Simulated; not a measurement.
## Calculated with an electronic-structure code: Ba2LaOsO6, relaxation

Launch command:

```bash
dft run input.yaml --threads 2 --pin off --max-ram 2560MiB --backend cpu --events-out ev --progress --plain --runs-dir out
```

input.yaml:

```yaml
crystal:
  lattice:
    - [0.0, 4.290588, 4.290588]
    - [4.290588, 0.0, 4.290588]
    - [4.290588, 4.290588, 0.0]
  atoms:
    - { symbol: Ba, position: [0.25, 0.25, 0.25] }
    - { symbol: Ba, position: [0.75, 0.75, 0.75] }
    - { symbol: La, position: [0.5, 0.5, 0.5] }
    - { symbol: Os, position: [0.0, 0.0, 0.0] }
    - { symbol: O, position: [0.767, 0.233, 0.233] }
    - { symbol: O, position: [0.233, 0.767, 0.233] }
    - { symbol: O, position: [0.233, 0.767, 0.767] }
    - { symbol: O, position: [0.767, 0.233, 0.767] }
    - { symbol: O, position: [0.233, 0.233, 0.767] }
    - { symbol: O, position: [0.767, 0.767, 0.233] }
  symmetry: { tolerance: 0.0003 }
kpoints:
  mp_grid: { grid: [7, 7, 7], shift: [0, 0, 0] }
magnetization:
  spin_polarized: false
scf:
  occupations: { method: fermi_dirac }
  lower_state_search: "off"
hamiltonian:
  pseudopotentials: { kind: paw }
  xc: pbe
basis:
  ecutwfc: 420
  fft_grid_basis: typed
relax:
  max_steps: 40
output:
  forces: true
  stress: true
  eigenvalues: true
  bader: true
  populations: true
  elf: true
  write_potential: true
  volumetric_format: npy
  dos:
    e_range: [-12, 8]
    de: 0.05
    projected: { site_lists: { Ba: [Ba], La: [La], O: [O], Os: [Os] } }
checkpoint:
  read: saved_state
```

Origin of the cell: a known structure type with other elements, at an estimated volume, so it need not be a known compound.

The smearing width isn't typed, so it takes its default of 0.1 eV.

The saved state is a converged single point of the same cell.

Steps:

```csv
step,ΔF (meV/atom),max force component (eV/Å),SCF iterations,step was
1,0.0,1.421,6,accepted
2,-17.8,0.317,6,accepted
3,-18.7,0.008,4,accepted
4,-18.7,0.008,4,accepted
```

Step 1, with forces in eV/Å:

```xyz
10
Lattice="0.000 4.291 4.291 4.291 0.000 4.291 4.291 4.291 0.000" Properties=species:S:1:pos:R:3:forces:R:3 pbc="T T T" step=1
Ba    2.145    2.145    2.145    0.000    0.000    0.000
Ba    6.436    6.436    6.436    0.000    0.000    0.000
La    4.291    4.291    4.291    0.000    0.000    0.000
Os    0.000    0.000    0.000    0.000    0.000    0.000
O     1.999    4.291    4.291   -1.421    0.000    0.000
O     4.291    1.999    4.291    0.000   -1.421    0.000
O     6.582    4.291    4.291    1.421    0.000    0.000
O     4.291    6.582    4.291    0.000    1.421    0.000
O     4.291    4.291    1.999    0.000    0.000   -1.421
O     4.291    4.291    6.582    0.000    0.000    1.421
```

Step 2, with forces in eV/Å:

```xyz
10
Lattice="0.000 4.291 4.291 4.291 0.000 4.291 4.291 4.291 0.000" Properties=species:S:1:pos:R:3:forces:R:3 pbc="T T T" step=2
Ba    2.145    2.145    2.145    0.000    0.000    0.000
Ba    6.436    6.436    6.436    0.000    0.000    0.000
La    4.291    4.291    4.291    0.000    0.000    0.000
Os    0.000    0.000    0.000    0.000    0.000    0.000
O     1.947    4.291    4.291    0.317    0.000    0.000
O     4.291    1.947    4.291    0.000    0.317    0.000
O     6.634    4.291    4.291   -0.317    0.000    0.000
O     4.291    6.634    4.291    0.000   -0.317    0.000
O     4.291    4.291    1.947    0.000    0.000    0.317
O     4.291    4.291    6.634    0.000    0.000   -0.317
```

Step 4, with forces in eV/Å:

```xyz
10
Lattice="0.000 4.291 4.291 4.291 0.000 4.291 4.291 4.291 0.000" Properties=species:S:1:pos:R:3:forces:R:3 pbc="T T T" step=4
Ba    2.145    2.145    2.145    0.000    0.000    0.000
Ba    6.436    6.436    6.436    0.000    0.000    0.000
La    4.291    4.291    4.291    0.000    0.000    0.000
Os    0.000    0.000    0.000    0.000    0.000    0.000
O     1.956    4.291    4.291    0.008    0.000    0.000
O     4.291    1.956    4.291    0.000    0.008    0.000
O     6.625    4.291    4.291   -0.008    0.000    0.000
O     4.291    6.625    4.291    0.000   -0.008    0.000
O     4.291    4.291    1.956    0.000    0.000    0.008
O     4.291    4.291    6.625    0.000    0.000   -0.008
```

- Free energy lowered by: 18.7 meV/atom
- Final pressure: 2.45 GPa
- Relaxation steps listed: 4

Caveats: no moments, though an odd count or open d shells may carry them; no spin-orbit coupling, though heavy elements are present; the SCF threshold is looser than advised for a stress; the relaxation held the start's symmetry, so the end may be a saddle point.

The run took 95 s on 2 threads of AMD EPYC 7R43 64-Core Processor (Zen 3) (shared host), peak memory 0.65 GiB, from a saved density.
